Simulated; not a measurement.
# HfSi (101): surface energy and levels

This session takes HfSi and sets out to compute energy, relaxation and work function or band edges of the (101) face.

Program: an electronic-structure code. Level of theory: DFT PBE+D3(BJ), scalar-relativistic, plane waves, PAW. These are calculated values, not measurements.

2 further runs of the same task are left out: 2 set aside as unsound or not needed. Runs told in other sessions of the task aren't counted.

## Step 1: Starting point

It takes space group Pnma (No. 62, orthorhombic). Conventional cell: a = 6.822 Å, b = 3.754 Å, c = 5.201 Å, α = 90.00°, β = 90.00°, γ = 90.00°. Around Hf (site symmetry m) lie 7 Si at 2.68 to 2.87 Å. Around Si (site symmetry m) lie 2 Si at 2.45 Å and 7 Hf at 2.68 to 2.87 Å.

Structure file:

```cif
data_structure
_symmetry_space_group_name_H-M 'P 1'
_symmetry_Int_Tables_number 1
_cell_length_a 6.8223
_cell_length_b 3.7536
_cell_length_c 5.2009
_cell_angle_alpha 90.000
_cell_angle_beta 90.000
_cell_angle_gamma 90.000
_cell_volume 133.18
loop_
_atom_site_label
_atom_site_type_symbol
_atom_site_fract_x
_atom_site_fract_y
_atom_site_fract_z
_atom_site_occupancy
Hf1 Hf 0.82472 0.25000 0.12595 1
Hf2 Hf 0.32472 0.25000 0.37405 1
Hf3 Hf 0.17528 0.75000 0.87405 1
Hf4 Hf 0.67528 0.75000 0.62595 1
Si1 Si 0.95683 0.25000 0.63973 1
Si2 Si 0.45683 0.25000 0.86027 1
Si3 Si 0.04317 0.75000 0.36027 1
Si4 Si 0.54317 0.75000 0.13973 1
```

It is the result of an earlier relaxation at this level (volume 16.65 Å³/atom; gap on the mesh: none (metal)).

## Step 2: The bulk in the cell of the plane

Contents of input.yaml:

```yaml
crystal:
  lattice:
    - [3.7535852388, 0.0, 0.0]
    - [0.0, 8.5786277287, 0.0]
    - [0.0, -3.1531144271, 4.1360928744]
  atoms:
    - { symbol: Hf, position: [0.75, 0.8247200617, 0.9506686617] }
    - { symbol: Hf, position: [0.75, 0.3247200617, 0.6987714617] }
    - { symbol: Hf, position: [0.25, 0.1752799383, 0.0493313383] }
    - { symbol: Hf, position: [0.25, 0.6752799383, 0.3012285383] }
    - { symbol: Si, position: [0.75, -0.0431666497, 0.596564113] }
    - { symbol: Si, position: [0.75, 0.4568333503, 0.3171025876] }
    - { symbol: Si, position: [0.25, 1.0431666497, 0.403435887] }
    - { symbol: Si, position: [0.25, 0.5431666497, 0.6828974124] }
basis:
  ecutwfc: 420
kpoints:
  mp_grid: { grid: [9, 4, 8] }
hamiltonian:
  xc: pbe
  dispersion: d3bj
scf:
  occupations: { method: gaussian, width: 0.1 }
output:
  forces: true
  stress: true
  eigenvalues: true
```

Command:

```console
> dft run input.yaml --threads 4 --pin off --max-ram 9216MiB --backend cpu --events-out ev --progress --plain --runs-dir out
```

Output, shortened:

```text
[...]
SCF converged after 7 iterations
Free energy (F): -65439.026577 eV
[...]
E sigma→0 (E₀):  -65439.022483 eV
Entropy (-TS):   -0.008188 eV (-1.024 meV/atom)
Fermi energy:    18.036259 eV
[...]
--- Forces (eV/Å), atoms counted from 1 ---
  atom   1  Hf    -0.00000000    -0.00131465     0.00764333
  atom   2  Hf    -0.00000000     0.00702206    -0.00329234
  atom   3  Hf     0.00000000     0.00131465    -0.00764333
  atom   4  Hf     0.00000000    -0.00702206     0.00329234
  atom   5  Si     0.00000000     0.00770685    -0.01299250
  atom   6  Si     0.00000000    -0.01048692     0.01087315
  atom   7  Si    -0.00000000    -0.00770685     0.01299250
  atom   8  Si    -0.00000000     0.01048692    -0.01087315
[...]
--- Stress (GPa, compression-positive) ---
        0.148985      -0.000000       0.000000
       -0.000000      -0.051113       0.005920
        0.000000       0.005920      -0.054366
  P = ⅓ Tr σ = 0.0145 GPa (0.145 kbar)
--- Band table (eV; the first three rows and the last of 65) ---
[...]
```

Wall time 8.7 s (4 threads of Intel Xeon at 2.60GHz (Ice Lake), shared host); peak memory 0.86 GiB.

The bulk reference has the slab's in-plane cell, mesh and smearing. Its energy with the smearing taken to zero: -8179.8778 eV/atom.

## Step 3: Cutting the (101) slab

Miller indices refer to the conventional cell of the relaxed bulk, Pnma (No. 62): a = 6.822 Å, b = 3.754 Å, c = 5.201 Å, α = 90.00°, β = 90.00°, γ = 90.00°.

Cut from the relaxed bulk: a (101) slab, 12.8 Å thick as cut, with 15 Å of vacuum; its outer planes are Si (top) and HfSi (bottom).

The slab as cut. Its planes from the bottom up:

```csv
plane,atoms per cell,height over the lowest (Å)
1,HfSi,0.00
2,Si,1.19
3,HfSi,1.58
4,Hf,2.65
5,Hf,3.06
6,HfSi,4.14
7,Si,4.53
8,Si,5.32
9,HfSi,5.71
10,Hf,6.79
11,Hf,7.20
12,HfSi,8.27
13,Si,8.66
14,Si,9.46
15,HfSi,9.85
16,Hf,10.93
17,Hf,11.33
18,Si,12.80
```

(Continued in part 2 of 3.)
